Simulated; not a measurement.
Free-standing sheet of MgCl2 (a trial structure of the 1H type), relaxed with PBE+D3(BJ):

```
Mg Cl
1.0
     3.51568    0.00000    0.00000
    -1.75784    3.04467    0.00000
     0.00000    0.00000   32.00000
Mg Cl
1 2
Direct
  0.00000 0.00000 0.50000
  0.33333 0.66667 0.54812
  0.33333 0.66667 0.45188
```

Computed with an electronic-structure code, DFT PBE+D3(BJ), scalar-relativistic, plane waves, PAW. Cutoff 420 eV; k points 9×9×1 on the computed 3-atom cell (Γ-centred); Gaussian smearing, width 0.02 eV; no spin polarisation. No periodic images along c.

- Band gap on the sampled k points: 4.89 eV
- Least direct gap: 4.89 eV (the gap is direct)
- Ionisation potential from the Kohn-Sham band edge: 8.02 eV
- Electron affinity from the Kohn-Sham band edge: 3.12 eV

(1) What does HSE06+D3(BJ) give at the same atoms (6×6×1 mesh, 420 eV)?

(2) What does r2SCAN give at the same atoms (9×9×1 mesh, 500 eV)?

(3) What does PBE+D3(BJ) with spin-orbit coupling give at the same atoms (9×9×1 mesh, 420 eV)?

## Answers

(1) Band gap on the sampled k points 6.21 eV; least direct gap 6.21 eV (the gap is direct); ionisation potential from the Kohn-Sham band edge 8.96 eV; electron affinity from the Kohn-Sham band edge 2.75 eV.

(2) Band gap on the sampled k points 5.70 eV; least direct gap 5.70 eV (the gap is direct); ionisation potential from the Kohn-Sham band edge 8.42 eV; electron affinity from the Kohn-Sham band edge 2.72 eV.

(3) Band gap on the sampled k points 4.85 eV; least direct gap 4.85 eV (the gap is direct); ionisation potential from the Kohn-Sham band edge 7.97 eV; electron affinity from the Kohn-Sham band edge 3.12 eV.

Wall time of the runs with 3 atoms in the input: r2SCAN single point, 34 s; PBE+D3(BJ) single point, 47 s; PBE+D3(BJ) single point with spin-orbit coupling, 67 s; HSE06+D3(BJ) single point, 4.6 min. They ran on one thread (processor not recorded). Each time covers all that its run computed. The program was a development build.
